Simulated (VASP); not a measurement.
## SrO: the band gap up a ladder of functionals

How does the gap of SrO depend on the functional? The levels: LDA, PBE, r2SCAN, TB-mBJ, TPSS, HSE06, r2SCANh, B3LYP, r2SCAN-EpsX, r2SCAN0 and PBE + SOC. LASPH is on for some levels and off for others; the table marks which. The start is a cell from a database of measured crystal structures.

Calculated with VASP 6.6.1; LDA; plane waves and PAW (Sr_sv, O), in the first sound run; inputs show where later runs differ.

**1. Set-up**

The structure is cubic, space group Fm-3m (No. 225). Conventional cell: a = 5.161 Å, b = 5.161 Å, c = 5.161 Å, α = 90.00°, β = 90.00°, γ = 90.00°. Nearest to Sr lie 6 O at 2.58 Å. Nearest to O lie 6 Sr at 2.58 Å. Farther neighbours and most contacts between anions are not listed.

Coordinates:

```xyz
2
Lattice="0.0000 2.5807 2.5807 2.5807 0.0000 2.5807 2.5807 2.5807 0.0000" Properties=species:S:1:pos:R:3 pbc="T T T"
Sr    0.0000    0.0000    0.0000
O     2.5807    2.5807    2.5807
```

**2. Bands with LDA, k 5×5×5**

Levels along the symmetry lines show where the bands peak and cross; KPOINTS_OPT computes them in the converged potential. LDA, the lowest rung, knows the local density alone.

The input, INCAR:

```
SYSTEM = SrO
PREC = Accurate
ENCUT = 520
EDIFF = 1E-06
NELM = 100
ISMEAR = 0
SIGMA = 0.02
LREAL = .FALSE.
ALGO = Normal
GGA = CA
NBANDS = 20
LORBIT = 11
LWAVE = .FALSE.
LCHARG = .FALSE.
KPAR = 4
```

The input, POSCAR:

```
SrO
1.0
    0.0000000000      2.5806600000      2.5806600000
    2.5806600000      0.0000000000      2.5806600000
    2.5806600000      2.5806600000      0.0000000000
Sr O
1 1
Direct
    0.0000000000      0.0000000000      0.0000000000
    0.5000000000      0.5000000000      0.5000000000
```

The input, KPOINTS:

```
Automatic mesh
0
Gamma
5 5 5
0 0 0
```

The input, KPOINTS_OPT:

```
Line mode
16
Line-mode
Reciprocal
  0.00000000   0.00000000   0.00000000 GAMMA
  0.50000000   0.00000000   0.50000000 X

  0.50000000   0.00000000   0.50000000 X
  0.50000000   0.25000000   0.75000000 W

  0.50000000   0.25000000   0.75000000 W
  0.37500000   0.37500000   0.75000000 K

  0.37500000   0.37500000   0.75000000 K
  0.00000000   0.00000000   0.00000000 GAMMA

  0.00000000   0.00000000   0.00000000 GAMMA
  0.50000000   0.50000000   0.50000000 L

  0.50000000   0.50000000   0.50000000 L
  0.62500000   0.25000000   0.62500000 U

  0.62500000   0.25000000   0.62500000 U
  0.50000000   0.25000000   0.75000000 W

  0.50000000   0.25000000   0.75000000 W
  0.50000000   0.50000000   0.50000000 L

  0.50000000   0.50000000   0.50000000 L
  0.37500000   0.37500000   0.75000000 K

  0.62500000   0.25000000   0.62500000 U
  0.50000000   0.00000000   0.50000000 X
```

The projector-augmented-wave data sets are Sr_sv and O (PBE family, release 64).

Launch:

```console
> mpirun -np 4 vasp_std
```

Numbers of over 12 decimals in the logs are rounded to 6 here.

Log:

```text
[banner, memory and clock lines left out]
running    4 mpi-ranks, on    1 nodes
 distrk:  each k-point on    1 cores,    4 groups
 distr:  one band on    1 cores,    1 groups

 POSCAR found type information on POSCAR SrO
 POSCAR found :  2 types and       2 ions
|                                                                             |
|               ----> ADVICE to this user running VASP <----                  |
|                                                                             |
|     You enforced a specific xc type in the INCAR file but a different       |
|     [... a line on the potential file left out ...]
|     I HOPE YOU KNOW WHAT YOU ARE DOING!                                     |
|                                                                             |

 LDA part: xc-table for (Slater(with rela. corr.)+CA(PZ))
 , standard interpolation
 POSCAR, INCAR and KPOINTS ok, starting setup
 FFT: planning ... GRIDC
 FFT: planning ... GRID_SOFT
 FFT: planning ... GRID
 WAVECAR not read
 entering main loop
       N       E                     dE             d eps       ncg     rms          rms(c)
DAV:   1     0.644741934600E+02    0.64474E+02   -0.79079E+03   400   0.789E+02
DAV:   2    -0.122599058279E+02   -0.76734E+02   -0.72287E+02   516   0.192E+02
DAV:   3    -0.154189894518E+02   -0.31591E+01   -0.31267E+01   536   0.303E+01
DAV:   4    -0.154637637012E+02   -0.44774E-01   -0.44752E-01   496   0.334E+00
DAV:   5    -0.154652199881E+02   -0.14563E-02   -0.14562E-02   488   0.444E-01    0.170E+01
DAV:   6    -0.136605617810E+02    0.18047E+01   -0.32716E+00   432   0.138E+01    0.202E+01
DAV:   7    -0.134811699139E+02    0.17939E+00   -0.21027E-01   484   0.359E+00    0.122E+01
DAV:   8    -0.134325291010E+02    0.48641E-01   -0.16568E-01   536   0.281E+00    0.464E-01
DAV:   9    -0.134322586656E+02    0.27044E-03   -0.89374E-03   448   0.418E-01    0.237E-01
DAV:  10    -0.134320052258E+02    0.25344E-03   -0.24207E-04   480   0.132E-01    0.125E-01
DAV:  11    -0.134319758636E+02    0.29362E-04   -0.10429E-04   504   0.827E-02    0.352E-02
DAV:  12    -0.134319795217E+02   -0.36581E-05   -0.12390E-05   536   0.188E-02    0.426E-03
DAV:  13    -0.134319795225E+02   -0.81923E-09   -0.44406E-07   252   0.415E-03
   1 F= -.13431980E+02 E0= -.13431980E+02  d E =-.164512E-55
 Start KPOINTS_OPT (optional k-point list driver)
k-point batch [1-10\160]
       N       E                     dE             ncg
DAV:   1    -0.799036448517E+03   -0.22059E+04      400
DAV:   2    -0.157119329956E+04   -0.77216E+03      464
DAV:   3    -0.159912529553E+04   -0.27932E+02      548
DAV:   4    -0.159971571026E+04   -0.59041E+00      532
DAV:   5    -0.159972457242E+04   -0.88622E-02      512
DAV:   6    -0.159972487565E+04   -0.30323E-03      548
DAV:   7    -0.159972488717E+04   -0.11514E-04      472
DAV:   8    -0.159972488760E+04   -0.43893E-06      364
[...]
k-point batch [151-160\160]
       N       E                     dE             ncg
DAV:   1    -0.839601880610E+03   -0.74698E+04      400
DAV:   2    -0.159602198826E+04   -0.75642E+03      504
DAV:   3    -0.162148680649E+04   -0.25465E+02      572
DAV:   4    -0.162179562900E+04   -0.30882E+00      456
DAV:   5    -0.162180008222E+04   -0.44532E-02      512
DAV:   6    -0.162180016283E+04   -0.80606E-04      476
DAV:   7    -0.162180016447E+04   -0.16382E-05      472
DAV:   8    -0.162180016450E+04   -0.31398E-07      292
```

Run time: 16 s. Hardware: 4 MPI ranks of Intel Xeon 6975P-C (Granite Rapids), shared host; peak memory 0.56 GiB.

Lines that name or quote the potential files are left out of all logs, and their timing lines are given in words.

From OUTCAR (step 2):

```text
ion  position               nearest neighbor table
   1  0.000  0.000  0.000-   2 2.58   2 2.58   2 2.58   2 2.58   2 2.58   2 2.58
   2  0.500  0.500  0.500-   1 2.58   1 2.58   1 2.58   1 2.58   1 2.58   1 2.58

  LATTYP: Found a face centered cubic cell.
 ALAT       =     5.1613200000

 Subroutine GETGRP returns: Found 48 space group operations
 (whereof 48 operations were pure point group operations)

The static configuration has the point symmetry O_h .

 Found     10 irreducible k-points:

   k-points           NKPTS =     10   k-points in BZ     NKDIM =     10   number of bands    NBANDS=     20

   dimension x,y,z NGX =    28 NGY =   28 NGZ =   28
   dimension x,y,z NGXF=    56 NGYF=   56 NGZF=   56

   ENCUT  =  520.0 eV  38.22 Ry    6.18 a.u.   6.79  6.79  6.79*2*pi/ulx,y,z

   NELECT =      16.0000    total number of electrons

 k-points in reciprocal lattice and weights: Automatic mesh
   0.00000000  0.00000000  0.00000000       0.008
   0.20000000  0.00000000  0.00000000       0.064
   0.40000000  0.00000000  0.00000000       0.064
   0.20000000  0.20000000  0.00000000       0.048
   0.40000000  0.20000000  0.00000000       0.192
  -0.40000000  0.20000000  0.00000000       0.192
  -0.20000000  0.20000000  0.00000000       0.096
   0.40000000  0.40000000  0.00000000       0.048
  -0.40000000  0.40000000  0.00000000       0.096
  -0.40000000  0.40000000  0.20000000       0.192

 average (electrostatic) potential at core
       1 -36.3819       2 -70.7793

 E-fermi :   1.4215

 k-point     1 :       0.0000    0.0000    0.0000
  band No.  band energies     occupation
    ...
      4     -12.6413      2.00000
      5     -12.6413      2.00000
      6       1.2022      2.00000
      7       1.2022      2.00000
      8       1.2022      2.00000
      9       4.9201      0.00000
     10       7.2824      0.00000
     11       7.2824      0.00000
     12       7.2824      0.00000
     13       9.4831      0.00000
    ...

 k-point     2 :       0.2000    0.0000    0.0000
  band No.  band energies     occupation
    ...
      4     -12.6706      2.00000
      5     -11.9701      2.00000
      6       0.2225      2.00000
      7       0.7561      2.00000
      8       0.7561      2.00000
      9       6.4848      0.00000
     10       7.0540      0.00000
     11       8.0414      0.00000
     12       8.0414      0.00000
     13      10.4489      0.00000
    ...

 k-point     3 :       0.4000    0.0000    0.0000
  band No.  band energies     occupation
    ...
      4     -12.7171      2.00000
      5     -11.4258      2.00000
      6      -0.8640      2.00000
      7       0.1540      2.00000
      8       0.1540      2.00000
      9       7.4398      0.00000
     10       8.9146      0.00000
     11       9.6132      0.00000
     12       9.6132      0.00000
     13      12.4281      0.00000
    ...

  Total       -0.9701843     -0.9701843     -0.9701843      0.0000000      0.0000000      0.0000000
  in kB      -45.2212394    -45.2212394    -45.2212394      0.0000000      0.0000000      0.0000000
  external PRESSURE =     -45.2212394 kB  Pullay stress =       0.0000000 kB

  energy-cutoff  :      520.00
  volume of cell :       34.37
      direct lattice vectors                 reciprocal lattice vectors
     0.000000000  2.580660000  2.580660000    -0.193748886  0.193748886  0.193748886
     2.580660000  0.000000000  2.580660000     0.193748886 -0.193748886  0.193748886
     2.580660000  2.580660000  0.000000000     0.193748886  0.193748886 -0.193748886

 POSITION                                       TOTAL-FORCE (eV/Angst)
 -----------------------------------------------------------------------------------
      0.00000      0.00000      0.00000         0.000000     -0.000000     -0.000000
      2.58066      2.58066      2.58066        -0.000000      0.000000      0.000000
 -----------------------------------------------------------------------------------
    total drift:                                0.000000      0.000000      0.000000

  FREE ENERGIE OF THE ION-ELECTRON SYSTEM (eV)
  ---------------------------------------------------
  free  energy   TOTEN  =       -13.4319795225 eV

  energy  without entropy=      -13.4319795225  energy(sigma->0) =      -13.43197952

 total charge
# of ion       s       p       d       tot
------------------------------------------
    1        2.014   5.755   0.258   8.026
    2        1.539   3.390   0.000   4.929
--------------------------------------------------
tot          3.553   9.145   0.258  12.955

[... 3 further parts left out ...]
```

The PAW data sets were made with PBE, though LDA sets exist; this is a small mismatch. At this level the cell is under a tension of 4.5 GPa, so at these settings it is away from equilibrium.

This step gave:

```
SCF cycles                        : 13
electrons                         : 16
bands                             : 20
irreducible k-points              : 10
symmetry operations               : 48
free energy (TOTEN)               : -13.43 eV
Fermi energy                      : 1.421 eV
pressure                          : -4.522 GPa
metallic                          : no
least gap on mesh and path        : 3.106 eV
least direct gap on mesh and path : 3.197 eV
valence top at k                  : 0, 0, 0
conduction bottom at k            : 0.5, 0, 0.5
least direct gap at k             : 0.5, 0, 0.5
```

Electronic bands along the path, in eV, zero at the valence-band top; v1 is the highest filled band, c1 the lowest empty one:

| point | v3 | v2 | v1 | c1 | c2 | c3 | c4 |
| --- | --- | --- | --- | --- | --- | --- | --- |
| Γ | 0.00 | 0.00 | 0.00 | 3.72 | 6.08 | 6.08 | 6.08 |
| 0.47 of the way | -1.35 | -0.14 | -0.14 | 4.37 | 5.56 | 8.12 | 8.12 |
| X | -0.45 | -0.09 | -0.09 | 3.11 | 7.67 | 10.07 | 10.12 |
| 0.53 of the way | -0.70 | -0.47 | -0.29 | 4.04 | 8.05 | 8.20 | 10.68 |
| W | -1.14 | -0.45 | -0.45 | 5.87 | 5.87 | 8.53 | 11.08 |
| 0.53 of the way | -1.06 | -0.50 | -0.48 | 4.92 | 7.10 | 8.57 | 10.60 |
| K | -0.98 | -0.58 | -0.49 | 4.63 | 7.74 | 8.63 | 10.09 |
| 0.53 of the way | -1.48 | -0.85 | -0.29 | 5.62 | 6.05 | 7.14 | 8.09 |
| Γ | 0.00 | 0.00 | 0.00 | 3.72 | 6.08 | 6.08 | 6.08 |
| 0.53 of the way | -1.42 | -0.68 | -0.68 | 5.87 | 6.18 | 7.36 | 7.36 |
| L | -2.22 | -1.14 | -1.14 | 6.40 | 8.18 | 8.74 | 8.74 |
| 0.53 of the way | -1.67 | -0.93 | -0.82 | 6.00 | 7.01 | 9.15 | 9.26 |
| U | -0.98 | -0.58 | -0.49 | 4.63 | 7.74 | 8.63 | 10.09 |
| 0.53 of the way | -1.07 | -0.49 | -0.48 | 5.00 | 6.95 | 8.56 | 10.70 |
| W | -1.14 | -0.45 | -0.45 | 5.87 | 5.87 | 8.53 | 11.08 |
| 0.47 of the way | -1.55 | -0.83 | -0.76 | 6.18 | 6.47 | 9.12 | 9.50 |
| L | -2.22 | -1.14 | -1.14 | 6.40 | 8.18 | 8.74 | 8.74 |
| 0.53 of the way | -1.67 | -0.93 | -0.82 | 6.00 | 7.01 | 9.15 | 9.26 |
| K | -0.98 | -0.58 | -0.49 | 4.63 | 7.74 | 8.63 | 10.09 |
| jump to U | -0.98 | -0.58 | -0.49 | 4.63 | 7.74 | 8.63 | 10.09 |
| 0.53 of the way | -0.46 | -0.35 | -0.22 | 3.48 | 7.95 | 9.08 | 10.34 |
| X | -0.45 | -0.09 | -0.09 | 3.11 | 7.67 | 10.07 | 10.12 |

Of the projections kept (Sr, O), the largest for each band there; the rest of the weight can lie on other orbitals:

| point | v3 | v2 | v1 | c1 | c2 | c3 | c4 |
| --- | --- | --- | --- | --- | --- | --- | --- |
| Γ | O 0.98 | O 0.98 | O 0.98 | Sr 0.61 | Sr 1.00 | Sr 1.00 | Sr 1.00 |
| X | O 0.83 | O 0.93 | O 0.93 | Sr 1.00 | Sr 0.81 | O 0.54 | Sr 1.00 |
| W | O 0.89 | O 0.84 | O 0.84 | Sr 0.77 | Sr 0.77 | Sr 0.87 | Sr 1.00 |
| K | O 0.86 | O 0.89 | O 0.83 | Sr 0.81 | Sr 0.70 | Sr 0.82 | Sr 1.00 |
| Γ | O 0.98 | O 0.98 | O 0.98 | Sr 0.61 | Sr 1.00 | Sr 1.00 | Sr 1.00 |
| L | O 0.81 | O 0.86 | O 0.86 | Sr 0.50 | Sr 0.88 | Sr 0.85 | Sr 0.85 |

The electronic bands as a text plot (rows in eV, shown from -2.2 to 8.3 only):

```
    8.1 |          +        +     +    + ++             +     ++
    7.6 |   +   +++ +   +    ++         +  +  ++       + +   +  +
    7.2 |                +     +      ++    ++  +     +   +++
    6.7 |  +   +       +  +++ +++    +               +
    6.3 |++   +      ++    + +  ++ ++ + +++++    +  +++++++
    5.9 |+   +            + ++  ++++++++          +++      +
    5.4 | +++        ++       ++     +       +   +          +
    5.0 |              + +     +              + +            +
    4.6 |  ++       +   +       +   +          +
    4.1 | +  +                     +                          +
    3.7 |+    +    +             ++                            +
    3.2 |      ++++                                             +
    2.8 |
    2.4 |
    1.9 |
    1.5 |
    1.1 |
    0.6 |
    0.2 |*                       **
   -0.3 |**************     ****** ***           **           ***
   -0.7 | **    *  **  *****  ***   * **    *****  ***     ****
   -1.1 |   * **     ***** *****     *  ***** ******  ********
   -1.6 |    *            ****        *     **      **     *
   -2.0 |                              *****          *****
         Γ       X    W  K        Γ      L     U  W     L   K|U X
```

The gap is 3.11 eV, indirect, from Γ to X.

(Part 1 of 8 ends here.)

[Lines on the potential files, build, host, timing and source positions are cut from VASP's logs without a mark.]

[Logs are printed without paths, hosts, clocks, repeated set-up lines and the standing remarks that a program may print on its own settings, such as how far it seeks lower states.]

[Hosts, paths, dates, database ids (printed as entryN), source tags and the programs' standing remarks are cut or masked in the printed files.]

[A measured line is paired with the nearest computed mode of its activity, which favours agreement.]

[In band tables of VASP the shares of atoms and orbitals are scaled to a sum of 1 inside the atoms' spheres.]
